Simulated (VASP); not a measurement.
# CO: bond curve in the RPA

CO, molecule in box, 2 atoms in the cell. PBE, RPA total energies; PAW potentials C_GW, O_GW (PBE set).

## Input

INCAR.step1:
```
SYSTEM = CO
ALGO = Normal
EDIFF = 1E-8
ENCUT = 450
GGA = PE
ISMEAR = 0
LASPH = .TRUE.
LCHARG = .FALSE.
LREAL = .FALSE.
LWAVE = .TRUE.
PREC = Accurate
SIGMA = 0.01
```

INCAR.step2:
```
SYSTEM = CO
AEXX = 1.0
AGGAC = 0.0
ALDAC = 0.0
ALGO = Eigenval
EDIFF = 1E-8
ENCUT = 450
GGA = PE
HFRCUT = -1
ISMEAR = 0
LASPH = .TRUE.
LCHARG = .FALSE.
LHFCALC = .TRUE.
LREAL = .FALSE.
LWAVE = .FALSE.
NELM = 1
PREC = Accurate
PRECFOCK = Fast
SIGMA = 0.01
```

INCAR.step3:
```
SYSTEM = CO
ALGO = ACFDT
EDIFF = 1E-8
ENCUT = 450
GGA = PE
ISMEAR = 0
LASPH = .TRUE.
LCHARG = .FALSE.
LREAL = .FALSE.
LWAVE = .FALSE.
NOMEGA = 8
PREC = Accurate
PRECFOCK = Fast
SIGMA = 0.01
```

KPOINTS:
```
k-points
0
Gamma
  1 1 1
```

POSCAR.step1:
```
CO
1.0
    6.0000000000      0.0000000000      0.0000000000
    0.0000000000      6.0000000000      0.0000000000
    0.0000000000      0.0000000000      6.4000000000
C O
1 1
Direct
    0.5000000000      0.5000000000      0.4227734375
    0.5000000000      0.5000000000      0.5772265625
```

POSCAR.step4:
```
CO
1.0
    6.0000000000      0.0000000000      0.0000000000
    0.0000000000      6.0000000000      0.0000000000
    0.0000000000      0.0000000000      6.4000000000
C O
1 1
Direct
    0.5000000000      0.5000000000      0.4175078125
    0.5000000000      0.5000000000      0.5824921875
```

POSCAR.step7:
```
CO
1.0
    6.0000000000      0.0000000000      0.0000000000
    0.0000000000      6.0000000000      0.0000000000
    0.0000000000      0.0000000000      6.4000000000
C O
1 1
Direct
    0.5000000000      0.5000000000      0.4122421875
    0.5000000000      0.5000000000      0.5877578125
```

POSCAR.step10:
```
CO
1.0
    6.0000000000      0.0000000000      0.0000000000
    0.0000000000      6.0000000000      0.0000000000
    0.0000000000      0.0000000000      6.4000000000
C O
1 1
Direct
    0.5000000000      0.5000000000      0.4069765625
    0.5000000000      0.5000000000      0.5930234375
```

POSCAR.step13:
```
CO
1.0
    6.0000000000      0.0000000000      0.0000000000
    0.0000000000      6.0000000000      0.0000000000
    0.0000000000      0.0000000000      6.4000000000
C O
1 1
Direct
    0.5000000000      0.5000000000      0.3999531250
    0.5000000000      0.5000000000      0.6000468750
```

POSCAR.step16:
```
CO
1.0
    6.0000000000      0.0000000000      0.0000000000
    0.0000000000      6.0000000000      0.0000000000
    0.0000000000      0.0000000000      6.4000000000
C O
1 1
Direct
    0.5000000000      0.5000000000      0.3859140625
    0.5000000000      0.5000000000      0.6140859375
```

Commands (each step's output is kept before the next begins):
```
cat potpaw_PBE.64/C_GW/POTCAR potpaw_PBE.64/O_GW/POTCAR > POTCAR
cp INCAR.step1 INCAR
cp POSCAR.step1 POSCAR
mpirun -np 8 vasp_gam > vasp.out
cp INCAR.step2 INCAR
mpirun -np 8 vasp_gam > vasp.out
rm WAVECAR CHG
cp INCAR.step3 INCAR
mpirun -np 8 vasp_gam > vasp.out
rm WAVECAR CHG
cp INCAR.step1 INCAR
cp POSCAR.step4 POSCAR
mpirun -np 8 vasp_gam > vasp.out
cp INCAR.step2 INCAR
mpirun -np 8 vasp_gam > vasp.out
rm WAVECAR CHG
cp INCAR.step3 INCAR
mpirun -np 8 vasp_gam > vasp.out
rm WAVECAR CHG
cp INCAR.step1 INCAR
cp POSCAR.step7 POSCAR
mpirun -np 8 vasp_gam > vasp.out
cp INCAR.step2 INCAR
mpirun -np 8 vasp_gam > vasp.out
rm WAVECAR CHG
cp INCAR.step3 INCAR
mpirun -np 8 vasp_gam > vasp.out
rm WAVECAR CHG
cp INCAR.step1 INCAR
cp POSCAR.step10 POSCAR
mpirun -np 8 vasp_gam > vasp.out
cp INCAR.step2 INCAR
mpirun -np 8 vasp_gam > vasp.out
rm WAVECAR CHG
cp INCAR.step3 INCAR
mpirun -np 8 vasp_gam > vasp.out
rm WAVECAR CHG
cp INCAR.step1 INCAR
cp POSCAR.step13 POSCAR
mpirun -np 8 vasp_gam > vasp.out
cp INCAR.step2 INCAR
mpirun -np 8 vasp_gam > vasp.out
rm WAVECAR CHG
cp INCAR.step3 INCAR
mpirun -np 8 vasp_gam > vasp.out
rm WAVECAR CHG
cp INCAR.step1 INCAR
cp POSCAR.step16 POSCAR
mpirun -np 8 vasp_gam > vasp.out
cp INCAR.step2 INCAR
mpirun -np 8 vasp_gam > vasp.out
rm WAVECAR CHG
cp INCAR.step3 INCAR
mpirun -np 8 vasp_gam > vasp.out
```

## Result

- RPA: depth below the longest distance (meV/atom): 1364
- PBE: depth below the longest distance (meV/atom): 1464
- Exact exchange without correlation: depth below the longest distance (meV/atom): 2422

Energy from the last point (meV/atom) against distance:

| A, bond length | PBE | Exact exchange, no correlation | RPA |
|---|---|---|---|
| 0.9885 | -504.1 | -1760 | -283.8 |
| 1.056 | -1215 | -2327 | -1061 |
| 1.123 | -1450 | -2398 | -1341 |
| 1.191 | -1391 | -2161 | -1312 |
| 1.281 | -1048 | -1567 | -995.5 |
| 1.46 | 0 | 0 | 0 |

Distance at the minimum: RPA 1.15 Å, PBE 1.14 Å.

Limits: The box is 6 Å wide, so the molecule feels its copies and the curve isn't quite that of a free one.

VASP 6.6.1 took 300 s on 8 cores (Intel Xeon 6975P-C (Granite Rapids)), a shared host.
